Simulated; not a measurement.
# How far is PAW off for CoN?

```
Co N
1.0
     0.00000    2.00063    2.00063
     2.00063    0.00000    2.00063
     2.00063    2.00063    0.00000
Co N
1 1
Direct
  0.00000 0.00000 0.00000
  0.50000 0.50000 0.50000
```

Atoms are numbered in the order listed.

The cell was built from the rocksalt type and relaxed in the same program, and has space group Fm-3m; it needn't be a known or the stable phase.

The magnetic state is the one reached from the start moments; no search over orders was made, so it needn't be the ground state.

All numbers are computed: DFT, PBE, PAW with the program's default frozen-core files, scalar-relativistic; DFT, PBE, all-electron PAW with datasets made for the crystal, scalar-relativistic; DFT, PBE, all-electron LAPW, scalar-relativistic.

For PAW: a Γ-centred 14×14×14 k mesh, Fermi–Dirac smearing of 0.08 eV, cutoff 420 eV, spin-polarised from start moments Co1 2 μB. The crystal-made all-electron datasets (AE datasets) take a cutoff of 460 eV at this cell. LAPW targets a basis error of 1 meV/atom. The runs share mesh, smearing and spin set-up. Plane-wave (PAW) pressures include the program's estimate of the Pulay term.

Stress and pressure are positive in compression.

Levels count from the Fermi level.

```
                              quantity     PAW  AE datasets    LAPW
                        pressure (GPa)    0.01        -0.09   -0.08
               moment of the cell (μB)   0.138        0.153   0.153
highest filled spin-up level at U (eV)  -0.353       -0.364  -0.364
  lowest empty spin-up level at U (eV)   0.660        0.656   0.656
highest filled spin-up level at X (eV)  -0.637       -0.649  -0.649
  lowest empty spin-up level at X (eV)   0.635        0.632   0.632
highest filled spin-up level at K (eV)  -0.353       -0.364  -0.364
  lowest empty spin-up level at K (eV)   0.660        0.656   0.656
```

PAW's pressure differs from the LAPW value by +0.09 GPa.

Time and hardware: 3 timed runs behind this (inputs of 2 atoms) took 30 to 89 s of wall time each, on one thread (processor not recorded). The program was a development build.
